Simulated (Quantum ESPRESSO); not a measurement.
# Si(111), Cl on both faces, 5 bilayers against a metal electrode, stepped through the charge of the slab, part 2 of 4

What law, if any, do the results for Si(111), Cl on both faces, 5 bilayers against a metal electrode follow against the charge of the slab?

Quantum ESPRESSO 7.5; plane-wave DFT, PBE, GBRV ultrasoft pseudopotentials.

So far. Step 2 (Relaxing cell and ions of the reference):  The last row is no step: it is a fresh SCF in the final cell with a new plane-wave basis, +0 meV from the row before.

### Step 3. Relaxation with pw.x of the reference

What the set-up leaves free in this member is relaxed.

System of this step: Si(111), Cl on both faces, 5 bilayers. The cell holds 12 atoms: 2 Cl and 10 Si. Cell: a = 3.867 Å, b = 3.867 Å, c = 32.654 Å, α = 90.0°, β = 90.0°, γ = 120.0°. It derives from Si. Vacuum lies along c.

The input, ref.relax.in:

```
&control
  prefix = 'ref.relax'
  outdir = './out'
  pseudo_dir = './pseudo'
  nstep = 40
  forc_conv_thr = 0.001
  calculation = 'relax'
/
&system
  ibrav = 0
  nat = 12
  ntyp = 2
  ecutwfc = 40
  ecutrho = 200
  occupations = 'smearing'
  smearing = 'fd'
  degauss = 0.004
/
&electrons
  conv_thr = 1e-08
  mixing_beta = 0.4
  electron_maxstep = 120
  mixing_mode = 'local-TF'
/
&ions
/
ATOMIC_SPECIES
  Cl  35.4500  cl_pbe_v1.4.uspp.F.UPF
  Si  28.0850  si_pbe_v1.uspp.F.UPF
CELL_PARAMETERS angstrom
  3.86699905600000 0.00000000000000 0.00000000000000
  -1.93349952800000 3.34891941897661 0.00000000000000
  0.00000000000000 0.00000000000000 32.65406135029762
ATOMIC_POSITIONS crystal
  Cl  0.000000000000 0.000000000000 0.229484468097
  Si  0.000000000000 0.000000000000 0.294658057036
  Si  0.333333333300 0.666666666700 0.318815932679
  Si  0.333333333300 0.666666666700 0.391289559607
  Si  0.666666666700 0.333333333300 0.415447435250
  Si  0.666666666700 0.333333333300 0.487921062179
  Si  0.000000000000 0.000000000000 0.512078937821
  Si  0.000000000000 0.000000000000 0.584552564750
  Si  0.333333333300 0.666666666700 0.608710440393
  Si  0.333333333300 0.666666666700 0.681184067321
  Si  0.666666666700 0.333333333300 0.705341942964
  Cl  0.666666666700 0.333333333300 0.770515531903
K_POINTS automatic
  12 12 1 0 0 0
```

Run with:

```sh
$ OMP_NUM_THREADS=1 mpirun -n 4 pw.x -nk 4 -in ref.relax.in > ref.relax.out
```

Log:

```text
[banner, memory and clock lines left out]
Program PWSCF v.7.5 starts

          URL

     Message from routine setup:
     using ibrav=0 with symmetry is DISCOURAGED, use correct ibrav instead

     G-vector sticks info

     bravais-lattice index     =            0
     lattice parameter (alat)  =       7.3076  a.u.
     unit-cell volume          =    2853.7280 (a.u.)^3
     number of atoms/cell      =           12
     number of atomic types    =            2
     number of electrons       =        54.00
     number of Kohn-Sham states=           32
     kinetic-energy cutoff     =      40.0000  Ry
     charge density cutoff     =     200.0000  Ry
     scf convergence threshold =      1.0E-08
     mixing beta               =       0.4000
     number of iterations used =            8  local-TF  mixing
     energy convergence thresh.=      1.0E-04
     force convergence thresh. =      1.0E-03
     Exchange-correlation= SLA  PW   PBE  PBE
                           (   1   4   3   4   0   0   0)
     nstep                     =           40

     celldm(1)=   7.307569  celldm(2)=   0.000000  celldm(3)=   0.000000
     celldm(4)=   0.000000  celldm(5)=   0.000000  celldm(6)=   0.000000

     crystal axes: (cart. coord. in units of alat)
               a(1) = (   1.000000   0.000000   0.000000 )
               a(2) = (  -0.500000   0.866025   0.000000 )
               a(3) = (   0.000000   0.000000   8.444290 )

     reciprocal axes: (cart. coord. in units 2 pi/alat)
               b(1) = (  1.000000  0.577350 -0.000000 )
               b(2) = (  0.000000  1.154701  0.000000 )
               b(3) = (  0.000000 -0.000000  0.118423 )

     PseudoPot. # 1 for Cl read from file:
     ./pseudo/cl_pbe_v1.4.uspp.F.UPF
     Pseudo is Ultrasoft + core correction, Zval =  7.0
     Generated by new atomic code, or converted to UPF format
     Using radial grid of  909 points,  6 beta functions with:
                l(1) =   0
                l(2) =   0
                l(3) =   1
                l(4) =   1
                l(5) =   2
                l(6) =   2
     Q(r) pseudized with  8 coefficients,  rinner =    1.300   1.300   1.300
                                                       1.300   1.300

     PseudoPot. # 2 for Si read from file:
     ./pseudo/si_pbe_v1.uspp.F.UPF
     Pseudo is Ultrasoft + core correction, Zval =  4.0
     Generated by new atomic code, or converted to UPF format
     Using radial grid of  899 points,  6 beta functions with:
                l(1) =   0
                l(2) =   0
                l(3) =   1
                l(4) =   1
                l(5) =   2
                l(6) =   2
     Q(r) pseudized with  8 coefficients,  rinner =    0.900   0.900   0.900
                                                       0.900   0.900

     atomic species   valence    mass     pseudopotential
     Cl                7.00    35.45000     Cl( 1.00)
     Si                4.00    28.08500     Si( 1.00)

     12 Sym. Ops., with inversion, found ( 6 have fractional translation)

   Cartesian axes

     site n.     atom                  positions (alat units)
         1        Cl     tau(   1) = (   0.0000000   0.0000000   1.9378334  )
         2        Si     tau(   2) = (   0.0000000   0.0000000   2.4881781  )
         3        Si     tau(   3) = (  -0.0000000   0.5773503   2.6921742  )
         4        Si     tau(   4) = (  -0.0000000   0.5773503   3.3041625  )
         5        Si     tau(   5) = (   0.5000000   0.2886751   3.5081586  )
         6        Si     tau(   6) = (   0.5000000   0.2886751   4.1201469  )
         7        Si     tau(   7) = (   0.0000000   0.0000000   4.3241430  )
         8        Si     tau(   8) = (   0.0000000   0.0000000   4.9361314  )
         9        Si     tau(   9) = (  -0.0000000   0.5773503   5.1401275  )
        10        Si     tau(  10) = (  -0.0000000   0.5773503   5.7521158  )
        11        Si     tau(  11) = (   0.5000000   0.2886751   5.9561119  )
        12        Cl     tau(  12) = (   0.5000000   0.2886751   6.5064566  )

     number of k points=    19  Fermi-Dirac smearing, width (Ry)=  0.0040
                       cart. coord. in units 2pi/alat
        k(    1) = (   0.0000000   0.0000000   0.0000000), wk =   0.0138889
        k(    2) = (   0.0000000   0.0962250   0.0000000), wk =   0.0833333
        k(    3) = (   0.0000000   0.1924501   0.0000000), wk =   0.0833333
        k(    4) = (   0.0000000   0.2886751   0.0000000), wk =   0.0833333
        k(    5) = (   0.0000000   0.3849002   0.0000000), wk =   0.0833333
        k(    6) = (   0.0000000   0.4811252   0.0000000), wk =   0.0833333
        k(    7) = (   0.0000000  -0.5773503   0.0000000), wk =   0.0416667
        k(    8) = (   0.0833333   0.1443376   0.0000000), wk =   0.0833333
        k(    9) = (   0.0833333   0.2405626   0.0000000), wk =   0.1666667
        k(   10) = (   0.0833333   0.3367877   0.0000000), wk =   0.1666667
        k(   11) = (   0.0833333   0.4330127   0.0000000), wk =   0.1666667
        k(   12) = (   0.0833333   0.5292377   0.0000000), wk =   0.1666667
        k(   13) = (   0.1666667   0.2886751   0.0000000), wk =   0.0833333
        k(   14) = (   0.1666667   0.3849002   0.0000000), wk =   0.1666667
        k(   15) = (   0.1666667   0.4811252   0.0000000), wk =   0.1666667
        k(   16) = (   0.1666667   0.5773503   0.0000000), wk =   0.0833333
        k(   17) = (   0.2500000   0.4330127   0.0000000), wk =   0.0833333
        k(   18) = (   0.2500000   0.5292377   0.0000000), wk =   0.1666667
        k(   19) = (   0.3333333   0.5773503   0.0000000), wk =   0.0277778

     Dense  grid:   136585 G-vectors     FFT dimensions: (  36,  36, 288)

     Smooth grid:    97611 G-vectors     FFT dimensions: (  30,  30, 250)

     Initial potential from superposition of free atoms

     starting charge      53.9933, renormalised to      54.0000

     negative rho (up, down):  3.124E-02 0.000E+00
     Starting wfcs are   48 randomized atomic wfcs

     per-process dynamical memory:   142.4 Mb

     Self-consistent Calculation

     iteration #  1     ecut=    40.00 Ry     beta= 0.40
     Davidson diagonalization with overlap
     ethr =  1.00E-02,  avg # of iterations =  2.9

     Threshold (ethr) on eigenvalues was too large:
     Diagonalizing with lowered threshold

     Davidson diagonalization with overlap
     ethr =  5.51E-04,  avg # of iterations =  2.2

     negative rho (up, down):  3.161E-02 0.000E+00

     total energy              =    -162.77375375 Ry
     estimated scf accuracy    <       0.30782861 Ry

[...]
-5.0443  -4.3040  -3.3937  -2.7580  -2.7155  -2.5585  -2.3148  -2.0067
    -1.9511  -1.8358  -1.5572  -1.3867  -1.0612  -0.9020  -0.6345  -0.4300
    -0.2254   0.0457   0.1722   2.7858   3.0986   3.3785   3.5854   3.7768

          k = 0.0833 0.3368 0.0000 ( 12180 PWs)   bands (ev):

   -14.6482 -14.6482  -9.7740  -9.4464  -8.9612  -8.3757  -7.8530  -5.7228
    -5.2472  -4.6740  -4.0962  -3.5179  -3.3226  -3.2138  -2.7536  -2.3387
    -2.3016  -2.1434  -2.0245  -1.7084  -1.4922  -1.1893  -1.0124  -0.7754
    -0.4954  -0.2497  -0.0613   2.4010   2.7773   3.1066   3.3542   3.7302

          k = 0.0833 0.4330 0.0000 ( 12178 PWs)   bands (ev):

   -14.5981 -14.5981  -9.2090  -8.9051  -8.4559  -7.9029  -7.3688  -6.1667
    -5.7415  -5.3620  -4.9244  -4.3926  -3.6103  -3.5027  -2.9077  -2.6778
    -2.5115  -2.2974  -2.2444  -1.8513  -1.6886  -1.5035  -1.2742  -0.8907
    -0.7239  -0.4641  -0.2847   2.1631   2.5931   2.8832   3.0434   3.1909

          k = 0.0833 0.5292 0.0000 ( 12192 PWs)   bands (ev):

   -14.5687 -14.5687  -8.6343  -8.4017  -8.0616  -7.6200  -7.1014  -6.5402
    -6.0360  -5.8154  -5.6606  -5.2549  -3.6324  -3.5573  -3.0112  -2.8678
    -2.4333  -2.4005  -2.2699  -2.0043  -1.8964  -1.4968  -1.4669  -0.9590
    -0.8778  -0.5726  -0.4108   2.1517   2.4025   2.5881   2.9191   3.0066

          k = 0.1667 0.2887 0.0000 ( 12199 PWs)   bands (ev):

   -14.6559 -14.6559  -9.8469  -9.5168  -9.0281  -8.4398  -7.9186  -5.6661
    -5.1774  -4.5498  -3.8811  -3.2953  -3.1352  -3.1265  -2.7205  -2.4221
    -2.3347  -2.2208  -1.8932  -1.8315  -1.4242  -1.2914  -1.0691  -0.7776
    -0.7229  -0.6046   0.0131   3.0304   3.2107   3.5965   3.9333   4.1033

          k = 0.1667 0.3849 0.0000 ( 12200 PWs)   bands (ev):

   -14.6060 -14.6060  -9.3382  -9.0254  -8.5617  -7.9926  -7.4532  -6.0091
    -5.5549  -5.0713  -4.5872  -4.0858  -3.4555  -3.4209  -2.8520  -2.8044
    -2.7449  -2.4316  -2.2438  -2.1124  -1.7859  -1.6326  -1.5241  -1.0809
    -0.9832  -0.7811  -0.2354   2.7124   3.2330   3.4386   3.9357   4.0446

          k = 0.1667 0.4811 0.0000 ( 12176 PWs)   bands (ev):

   -14.5691 -14.5691  -8.7463  -8.4735  -8.0747  -7.5784  -7.0356  -6.4793
    -5.9944  -5.6762  -5.3250  -4.8980  -3.5833  -3.5343  -3.0482  -2.9971
    -2.7869  -2.6220  -2.5083  -2.2358  -2.1734  -1.8292  -1.5209  -1.2518
    -1.1393  -0.8994  -0.4737   2.4480   3.1021   3.5327   3.6649   3.7417

          k = 0.1667 0.5774 0.0000 ( 12160 PWs)   bands (ev):

   -14.5554 -14.5554  -8.3252  -8.1578  -7.8875  -7.5042  -6.9582  -6.6602
    -6.0544  -5.7936  -5.6299  -5.5884  -3.6110  -3.5622  -3.1244  -3.0625
    -2.7550  -2.7292  -2.5445  -2.3666  -2.2593  -1.7263  -1.6019  -1.3567
    -1.1892  -0.9240  -0.5776   2.3405   3.1959   3.3725   3.5430   3.6624

          k = 0.2500 0.4330 0.0000 ( 12181 PWs)   bands (ev):

   -14.5692 -14.5692  -8.7912  -8.5072  -8.0890  -7.5674  -7.0052  -6.4460
    -5.9538  -5.5385  -5.1422  -4.7531  -3.5288  -3.4875  -3.1950  -3.1691
    -2.8985  -2.7570  -2.6686  -2.2395  -2.1989  -2.0544  -1.6104  -1.4410
    -1.2438  -0.8459  -0.5286   2.8032   2.8496   3.5271   3.9013   4.0592

          k = 0.2500 0.5292 0.0000 ( 12165 PWs)   bands (ev):

   -14.5478 -14.5478  -8.2106  -8.0078  -7.7299  -7.4059  -6.8246  -6.7544
    -6.0670  -5.8366  -5.6583  -5.3951  -3.6122  -3.5772  -3.4177  -3.3766
    -3.0609  -2.8786  -2.7504  -2.5255  -2.4663  -1.8950  -1.7858  -1.5149
    -1.2536  -0.9354  -0.7801   2.5689   3.0791   3.2083   3.6611   4.3480

          k = 0.3333 0.5774 0.0000 ( 12168 PWs)   bands (ev):

   -14.5400 -14.5400  -7.6960  -7.6960  -7.6665  -7.6617  -6.8225  -6.8225
    -5.8353  -5.8339  -5.8339  -5.8030  -3.6440  -3.6440  -3.5588  -3.5588
    -3.2754  -2.8745  -2.8745  -2.6398  -2.4851  -1.9531  -1.9531  -1.2780
    -1.2780  -1.1382  -0.8885   2.7804   2.7804   3.1477   3.8794   3.8794

     the Fermi energy is     1.3040 ev

!    total energy              =    -162.75083902 Ry
     estimated scf accuracy    <          9.0E-11 Ry
     smearing contrib. (-TS)   =      -0.00000236 Ry
     internal energy E=F+TS    =    -162.75083666 Ry

     The total energy is F=E-TS. E is the sum of the following terms:
     one-electron contribution =   -1112.09884039 Ry
     hartree contribution      =     571.39940907 Ry
     xc contribution           =     -61.84120817 Ry
     ewald contribution        =     439.78980283 Ry

     convergence has been achieved in  12 iterations

     negative rho (up, down):  2.811E-02 0.000E+00

     Forces acting on atoms (cartesian axes, Ry/au):

     atom    1 type  1   force =     0.00000000    0.00000000    0.00082775
     atom    2 type  2   force =     0.00000000    0.00000000   -0.00003067
     atom    3 type  2   force =    -0.00000000   -0.00000000    0.00195831
     atom    4 type  2   force =     0.00000000    0.00000000   -0.00021562
     atom    5 type  2   force =     0.00000000    0.00000000   -0.00107315
     atom    6 type  2   force =     0.00000000    0.00000000   -0.00049290
     atom    7 type  2   force =     0.00000000    0.00000000    0.00049290
     atom    8 type  2   force =     0.00000000    0.00000000    0.00107315
     atom    9 type  2   force =     0.00000000    0.00000000    0.00021562
     atom   10 type  2   force =    -0.00000000    0.00000000   -0.00195831
     atom   11 type  2   force =     0.00000000    0.00000000    0.00003067
     atom   12 type  1   force =    -0.00000000   -0.00000000   -0.00082775

     Total force =     0.003453     Total SCF correction =     0.000022
     Energy error            =      2.5E-05 Ry
     Gradient error          =      2.0E-03 Ry/Bohr

     number of scf cycles    =   7
     number of bfgs steps    =   6

     energy             old  =    -162.7508142405 Ry
     energy             new  =    -162.7508390206 Ry

     CASE: energy            _new < energy            _old

     new trust radius        =       0.0038294872 bohr
     new conv_thr            =            1.0E-10 Ry

ATOMIC_POSITIONS (crystal)
Cl               0.0000000000        0.0000000000        0.2309459634
Si              -0.0000000000       -0.0000000000        0.2945463819
Si               0.3333333333        0.6666666667        0.3181657662
Si               0.3333333333        0.6666666667        0.3908884528
Si               0.6666666667        0.3333333333        0.4152814950
Si               0.6666666667        0.3333333333        0.4878858008
Si              -0.0000000000       -0.0000000000        0.5121141992
Si              -0.0000000000       -0.0000000000        0.5847185050
Si               0.3333333333        0.6666666667        0.6091115472
Si               0.3333333333        0.6666666667        0.6818342338
Si               0.6666666667        0.3333333333        0.7054536181
Cl               0.6666666667        0.3333333333        0.7690540366

     XML data file
     NEW-OLD atomic charge density approx. for the potential

     negative rho (up, down):  2.789E-02 0.000E+00

     per-process dynamical memory:   159.1 Mb

     Self-consistent Calculation

     iteration #  1     ecut=    40.00 Ry     beta= 0.40
     Davidson diagonalization with overlap
     ethr =  1.00E-06,  avg # of iterations =  2.3

     Threshold (ethr) on eigenvalues was too large:
     Diagonalizing with lowered threshold

     Davidson diagonalization with overlap
     ethr =  1.09E-08,  avg # of iterations =  5.6

     negative rho (up, down):  2.790E-02 0.000E+00

     total energy              =    -162.75085482 Ry
     estimated scf accuracy    <       0.00000506 Ry

     iteration #  2     ecut=    40.00 Ry     beta= 0.40
     Davidson diagonalization with overlap
     ethr =  9.38E-09,  avg # of iterations =  1.0

     negative rho (up, down):  2.792E-02 0.000E+00

     total energy              =    -162.75085410 Ry
     estimated scf accuracy    <       0.00000264 Ry

     iteration #  3     ecut=    40.00 Ry     beta= 0.40
     Davidson diagonalization with overlap
     ethr =  4.89E-09,  avg # of iterations =  2.0

     negative rho (up, down):  2.791E-02 0.000E+00
```

Run time: 15 min. Hardware: 4 MPI ranks of Arm Neoverse V1, shared host; peak memory 1.1 GiB.

Step by step:

```tsv
step	energy less that of the first step (eV)	largest force (eV/Å)
1	0.0000	0.8353
2	-0.0336	0.4118
3	-0.0435	0.1795
4	-0.0453	0.1386
5	-0.0467	0.0892
6	-0.0479	0.0385
7	-0.0482	0.0504
8	-0.0484	0.0408
9	-0.0486	0.0267
10	-0.0487	0.0245
```

The atoms that moved most (Å):

```tsv
atom	dx	dy	dz	length
Cl1	0.000	0.000	0.050	0.050
Cl12	0.000	0.000	-0.050	0.050
Si10	0.000	0.000	0.018	0.018
Si3	0.000	0.000	-0.018	0.018
Si9	0.000	0.000	0.013	0.013
Si4	0.000	0.000	-0.013	0.013
Si8	0.000	0.000	0.008	0.008
Si5	0.000	0.000	-0.008	0.008
```

The relaxation lowers the energy by 4 meV an atom.

Read from the output:

```
free energy  : -2214.3384 eV
Fermi energy : 1.306 eV
```

(Part 2 of 4 ends here.)

[Logs are printed without paths, hosts, clocks, repeated set-up lines and the standing remarks that a program may print on its own settings, such as how far it seeks lower states.]

[Hosts, paths, dates, database ids (printed as entryN), source tags and the programs' standing remarks are cut or masked in the printed files.]

[Maps of the electrostatic potential energy from the unnamed code leave out the sawtooth potential of an applied field or a dipole correction, so their vacuum need not be flat; planar profiles and work functions include it.]
